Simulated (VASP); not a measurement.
Crystal: LuPd3.

```
Pd Lu
1.0
     4.00825    0.00000    0.00000
     0.00000    4.00825    0.00000
     0.00000    0.00000    4.00825
Pd Lu
3 1
Direct
  0.00000 0.50000 0.50000
  0.50000 0.00000 0.50000
  0.50000 0.50000 0.00000
  0.00000 0.00000 0.00000
```

The cell was built by a generator and needn't be a form met in nature.

- Program: VASP 6.6.1
- Task: relaxation of cell and atoms
- Functional: r2SCAN
- Potentials or basis: VASP PAW PBE potentials, release 64 (Pd, Lu)
- Cutoff: 600 eV
- k mesh: 5 × 5 × 5
- Occupations: fermi-dirac, width 0.1 eV
- Spin: no spin polarisation

At the start: pressure 5.5 GPa; volume 16.10 Å³/atom.

Question: Where does the relaxation end?

Answer: Over 4 steps the energy falls by 9.6 meV/atom and the volume is 16.66 Å³/atom (+3.5 %); space group Pm-3m (No. 221, to 0.05 Å).

The path:
```tsv
step	energy change (eV)	largest force (eV/Å)	pressure (GPa)	volume (Å³)
1	0.0000	0.0000	5.49	64.40
2	0.0185	0.0000	-5.92	69.67
3	-0.0382	0.0000	-0.23	66.72
4	-0.0382	0.0000	-0.05	66.62
```

Final structure:
```yaml
crystal:
  lattice:
    - [4.05388, 0.00000, 0.00000]
    - [0.00000, 4.05388, 0.00000]
    - [0.00000, 0.00000, 4.05388]
  atoms:
    - { symbol: Pd, position: [0.00000, 0.50000, 0.50000] }
    - { symbol: Pd, position: [0.50000, 0.00000, 0.50000] }
    - { symbol: Pd, position: [0.50000, 0.50000, 0.00000] }
    - { symbol: Lu, position: [0.00000, 0.00000, 0.00000] }
```

Caveat: the PAW data sets were made with another functional, which shifts forces and pressure a little.

Time and hardware: the r2SCAN cell relaxation behind this (4 atoms in its input) took 5.9 min (wall time) on one MPI rank of Intel Xeon Platinum 8488C (Sapphire Rapids). The command was `mpirun -np 1 vasp_std > vasp.out`. The host was shared with other jobs.
